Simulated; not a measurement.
Method: DFT PBE, scalar-relativistic, plane waves, PAW. All cells share a 420 eV cutoff and Γ-centred k meshes spaced at most about 0.3 Å⁻¹ (about 0.25 or finer for metals, 2π included). Spin is collinear in cells that carry moments; the others ran without spin or lost their moments.

All energies are static (0 K, no zero-point motion).

Compare these two cells of KCoF3, each relaxed at this level.

1. (parallel moments up to 2.6 μB) Space group Pm-3m (No. 221), cubic, a = 4.109 Å. K has 12 F at 2.91 Å and 8 Co at 3.56 Å; around Co lie 6 F at 2.05 Å and 8 K at 3.56 Å; F has 2 Co at 2.05 Å, 4 K at 2.91 Å and 8 F at 2.91 Å.

2. (no moments) Space group Pm-3m (No. 221), cubic, a = 4.008 Å. K is surrounded by 12 F at 2.83 Å and 8 Co at 3.47 Å; Co is surrounded by 6 F at 2.00 Å and 8 K at 3.47 Å; around F lie 2 Co at 2.00 Å, 4 K at 2.83 Å and 8 F at 2.83 Å.

Task: Which magnetic state is lower, and by how much?

Result: Cell 1 is lower, by 154 meV/atom. The two are one arrangement of atoms in two magnetic states, so this is the energy between those states, with the strain that each brings. Cell 1 has the cubic perovskite type, space group Pm-3m (No. 221), 13.9 Å³/atom and no gap on its mesh; cell 2 has the cubic perovskite type, space group Pm-3m (No. 221), 12.9 Å³/atom and no gap. The lower one is the more open, so pressure narrows the difference. Origin: cell 1, reached from a cell as deposited in COD, among other starts; cell 2, invented. The lowest form computed is the arrangement of cell 1 with opposed moments near 2.5 μB (P4/mmm), 10 meV/atom below it.

In such compounds of Co a zero gap at this level may well be an artefact, since no Hubbard U is applied. In Pm-3m at 12.9 Å³/atom an odd number of electrons in the primitive cell allows no gap without spin; a larger cell or a magnetic state could open one. The magnetic state reached may not be the lowest. Cells relaxed within their symmetry can be saddle points.
